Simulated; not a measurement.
SrClBr as a Janus 1T monolayer was relaxed with 5 functionals in a PAW code, cell and atoms free, the symmetry of the start kept (meshes: PBE 6×6×1, r2SCAN 6×6×1, PBEsol 6×6×1, LDA 6×6×1, HSE06 6×6×1). No spin polarisation and no zero-point or thermal motion; the cell was built from a prototype and may be hypothetical.

The PBE result:
```xyz
3
Lattice="4.5205 0.0000 0.0000 -2.2603 3.9149 0.0000 0.0000 0.0000 30.8879" Properties=species:S:1:pos:R:3 pbc="T T F"
Sr    0.0000    0.0000    9.0869
Cl    0.0000    2.6099   10.4402
Br    2.2603    1.3050    7.4729
```
The sheet repeats along a and b alone.

The sheet's in-plane cell has a = 4.521 Å, b = 4.521 Å (γ = 120.0°), and its outermost atoms lie 2.97 Å apart along the normal. Sr has 3 Cl at 2.94 Å and 3 Br at 3.07 Å; Cl has 3 Sr at 2.94 Å; Br has 3 Sr at 3.07 Å.

Q: How does the cell change with PBEsol?

A: a = 4.442 Å; the area differs by -3.5 % from PBE's. Sr is surrounded by 3 Cl at 2.89 Å and 3 Br at 3.02 Å; Cl is surrounded by 3 Sr at 2.89 Å; Br is surrounded by 3 Sr at 3.02 Å.

Q: How does the cell change with HSE06?

A: a = 4.512 Å; the area differs by -0.4 % from PBE's. Around Sr lie 3 Cl at 2.93 Å and 3 Br at 3.05 Å; around Cl lie 3 Sr at 2.93 Å; around Br lie 3 Sr at 3.05 Å.

Q: Held at the r2SCAN cell, what mean stress do LDA and PBE find, and does its sign point to their own minimum?

A: Yes. LDA -1.42 N/m, and its relaxed area is -5.6 % from r2SCAN's; PBE +0.28 N/m, and its relaxed area is +1.2 % from r2SCAN's. Compression counts positive, so a positive stress asks for a larger cell.

Wall-clock times with 3 atoms in the input: LDA single point, 1.8 s; PBE band structure, 2.9 s; LDA relaxation, 5.7 s; PBEsol relaxation, 7.2 s; PBE relaxation, 8.7 s; r2SCAN relaxation, 17 s; HSE06 relaxation, 5.1 min. They ran on 4 threads of Intel Xeon 6975P-C (Granite Rapids). This isn't a like-for-like benchmark. The hosts were shared, so the times are rough. The program was a development build.
